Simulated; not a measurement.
These are results of DFT PBE, scalar-relativistic, plane waves, PAW, not measurements. Settings: cutoff 420 eV, Γ-centred meshes spaced at most about 0.3 Å⁻¹, and about 0.25 Å⁻¹ or finer for metals (2π included), Gaussian smearing. Collinear spin in cells that started with moments and kept them past the coarse steps, no spin elsewhere.

These are static total energies at zero pressure. All come from trial cells, and lower structures may exist.

Problem. Order these relaxed structures of CaRuO by energy, lowest first, with the energy over the lowest of them.
A.

```xyz
3
Lattice="3.6412 0.0000 0.0000 -1.8206 3.1533 0.0000 0.0000 0.0000 4.2183" Properties=species:S:1:pos:R:3 pbc="T T T"
Ca    1.8206    1.0511    0.0000
Ru    0.0000    0.0000    2.1092
O     0.0000    2.1022    2.1092
```

B.

```xyz
3
Lattice="3.0353 0.0000 0.0000 0.0000 3.0353 0.0000 0.0000 0.0000 5.5729" Properties=species:S:1:pos:R:3 pbc="T T T"
Ca    0.0000    0.0000    2.7865
Ru    0.0000    0.0000    0.0000
O     1.5176    1.5176    0.0000
```

C.

```xyz
3
Lattice="4.0867 0.0000 0.0000 0.0000 4.0867 0.0000 0.0000 0.0000 3.7544" Properties=species:S:1:pos:R:3 pbc="T T T"
Ca    2.0433    2.0433    1.8772
Ru    0.0000    0.0000    1.8772
O     0.0000    0.0000    0.0000
```

Solution. C (0 meV/atom), A (168 meV/atom), B (775 meV/atom). Forms: C P4/mmm, no spin; A P-6m2, moments up to 0.6 μB; B P4/mmm, no spin. Counting O atoms around Ca and Ru (those within 1.25 times the shortest such distance or 1.15 times the sum of covalent radii, 1.27 where that leaves under three; the shortest distance is added where it exceeds 1.18 times the sum of covalent radii): C has Ca 8 from 3.4 Å, Ru 2; A has Ca 6 from 3.0 Å, Ru 3; B has Ca 8 from 3.5 Å, Ru 4.

The magnetic state reached may not be the lowest. Cells relaxed within their symmetry can be saddle points. Some candidate types were left out of the draw beforehand, so a known form may be missing.

Time and hardware: 3 of the runs behind this (PBE cell relaxation; inputs of 3 atoms) needed 1.8 to 12 min of wall time each, on one thread of Intel Xeon at 2.5 GHz (Skylake/Cascade Lake). Launch command: `dft run input.yaml --threads 1 --pin off --max-ram 2560MiB --backend cpu --events-out ev --progress --plain --runs-dir out`. The hosts were shared with other jobs. The program was a development build.
